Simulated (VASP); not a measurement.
# AgBr: screened Coulomb integrals of an active space by constrained RPA: how much room the molecule needs

AgBr, molecule in box, 2 atoms in the cell. PBE, constrained RPA for the effective Coulomb interaction; PAW potentials Br_GW, Ag_GW (PBE set).

| Room added around the molecule (Å) | Empty bands asked for | Screened Coulomb integral, mean over all pairs of target states (eV) | Bare Coulomb integral, mean over all pairs (eV) |
|---|---|---|---|
| 5 | 73 | 5.72 | 8.92 |
| 7 | 169 | 6.43 | 8.46 |
| 9 | 324 | 6.58 | 8.30 |
| 11 | 554 | 6.60 | 8.22 |

Limits: rows 3, 4: bands 8 and 9 have equal energies, and equal levels are mixed arbitrarily, so single integrals with them aren't fixed.

## Input of the first row

INCAR.step1:
```
SYSTEM = AgBr
  ALGO = Normal
  EDIFF = 1E-7
  ENCUT = 350
  GGA = PE
  ISMEAR = -1
  LASPH = .TRUE.
  LCHARG = .FALSE.
  LWAVE = .TRUE.
  NELM = 150
  PREC = Accurate
  SIGMA = 0.02
```

INCAR.step2, as INCAR.step1 but for:
```
- NELM = 150
+ LOPTICS = .TRUE.
+ NBANDS = 82
+ NELM = 40
+ NELMIN = 12
```

INCAR.step3:
```
SYSTEM = AgBr
  ALGO = CRPA
  ENCUT = 350
  ENCUTGW = 80
  GGA = PE
  ISMEAR = -1
  LASPH = .TRUE.
  LCHARG = .FALSE.
  LOCALIZED_BASIS = BLOCH
  LWAVE = .FALSE.
  NBANDS = 88
  NCRPA_BANDS = 8 9 10
  NTARGET_STATES = 8 9 10
  PREC = Accurate
  PRECFOCK = Fast
  SIGMA = 0.02
```

KPOINTS:
```
k-points
0
Gamma
  1 1 1
```

POSCAR:
```
AgBr
1.0
    7.0500000000      0.0000000000      0.0000000000
    0.0000000000      5.7300000000      0.0000000000
    0.0000000000      0.0000000000      6.0300000000
Br Ag
1 1
Direct
    0.6454255300      0.4365968600      0.5857462700
    0.3545744700      0.5634031400      0.4142537300
```

Commands (each step's output is kept before the next begins):
```
cat potpaw_PBE.64/Br_GW/POTCAR potpaw_PBE.64/Ag_GW/POTCAR > POTCAR
cp INCAR.step1 INCAR
mpirun -np 8 vasp_std > vasp.out
cp INCAR.step2 INCAR
mpirun -np 8 vasp_std > vasp.out
cp INCAR.step3 INCAR
mpirun -np 8 vasp_std > vasp.out
```

VASP 6.6.1 took 16 s on 8 cores (Intel Xeon Platinum 8488C (Sapphire Rapids)), a shared host.
